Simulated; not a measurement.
Computed with DFT PBE, scalar-relativistic, plane waves, PAW. All cells share a 420 eV cutoff and Γ-centred k meshes spaced at most about 0.3 Å⁻¹ (about 0.25 or finer for metals, 2π included). No spin polarisation.

Temperature and zero-point effects are left out.

**Question.** Order these relaxed structures of BC₅ by energy, lowest first, with the energy over the lowest of them.
1. Space group P-62m (No. 189), hexagonal, a = 3.610 Å, c = 5.030 Å. Around B lie 2 C at 1.49 Å; C on a site of symmetry m2m is surrounded by 2 C at 1.56 Å; C on a site of symmetry 3m has 1 B at 1.49 Å and 3 C at 1.56 Å.
2. Space group Cmmm (No. 65), orthorhombic, a = 3.454 Å, b = 8.553 Å, c = 4.873 Å. B is surrounded by 4 C at 1.65 Å; around C on a site of symmetry m lie 1 C at 1.37 Å, 1 C at 1.55 Å and 1 B at 1.65 Å; around C on a site of symmetry mmm lie 4 C at 1.55 Å.

**Answer.** 2 (0 meV/atom), 1 (493 meV/atom). Counting C atoms around B (those within 1.25 times the shortest such distance or 1.15 times the sum of covalent radii, 1.27 where that leaves under three): cell 2 has B 4; cell 1 has B 2. Cell 2 holds C–C chains (shortest 1.37 Å); cell 1 holds C–C units of three or more atoms (shortest 1.56 Å). Both come from invented guesses. Even the lowest of the cells shown lies +1.49 eV/atom against the elements.

No dispersion correction is applied, so the spacing and binding between layers, chains or molecules are poorly described (Cmmm, P-62m), and this can change margins and order among such cells. In Cmmm, P-62m an odd number of electrons in the primitive cell allows no gap without spin; a larger cell or a magnetic state could open one. Cells relaxed within their symmetry can be saddle points. Some structure types and database cells were kept out of the candidates from the start, so a known form may be missing.
